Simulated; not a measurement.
**How far is PAW off for Rb2S?**

```
S Rb
1.0
     0.00000    3.91402    3.91402
     3.91402    0.00000    3.91402
     3.91402    3.91402    0.00000
S Rb
1 2
Cartesian
  0.0000 0.0000 0.0000
  1.9570 1.9570 1.9570
  5.8710 5.8710 5.8710
```

Atoms are numbered in the order listed.

The cell was built from the fluorite type and relaxed in the same program, and has space group Fm-3m; it needn't be a known or the stable phase.

Levels of theory: DFT, PBE, PAW with the program's default frozen-core files, scalar-relativistic; DFT, PBE, all-electron PAW with datasets made for the crystal, scalar-relativistic; DFT, PBE, all-electron LAPW, scalar-relativistic.

For PAW: a Γ-centred 10×10×10 k mesh, Fermi–Dirac smearing of 0.05 eV, cutoff 420 eV, no spin polarisation. The crystal-made all-electron datasets (AE datasets) take a cutoff of 200 eV at this cell. LAPW targets a basis error of 0.5 meV/atom. The runs share mesh, smearing and spin set-up. Plane-wave (PAW) pressures include the program's estimate of the Pulay term.

Stress and pressure are positive in compression.

Levels count from the top of the valence band.

| quantity | PAW | AE datasets | LAPW |
| --- | --- | --- | --- |
| pressure (GPa) | 0.03 | 0.03 | 0.03 |
| band gap (eV) | 1.967 | 1.967 | 1.967 |
| highest filled level at X (eV) | 0.000 | 0.000 | 0.000 |
| lowest empty level at X (eV) | 3.238 | 3.238 | 3.238 |
| highest filled level at Γ (eV) | -0.345 | -0.345 | -0.345 |
| lowest empty level at Γ (eV) | 1.967 | 1.967 | 1.967 |

Timing: 3 timed runs behind this (inputs of 3 atoms) needed 19 to 43 s of wall time each, on one thread (processor not recorded). Launch command: `dft run input.yaml --threads 1 --pin off --max-ram 3072MiB --backend cpu --events-out ev --progress --plain --runs-dir out`. The program was a development build.
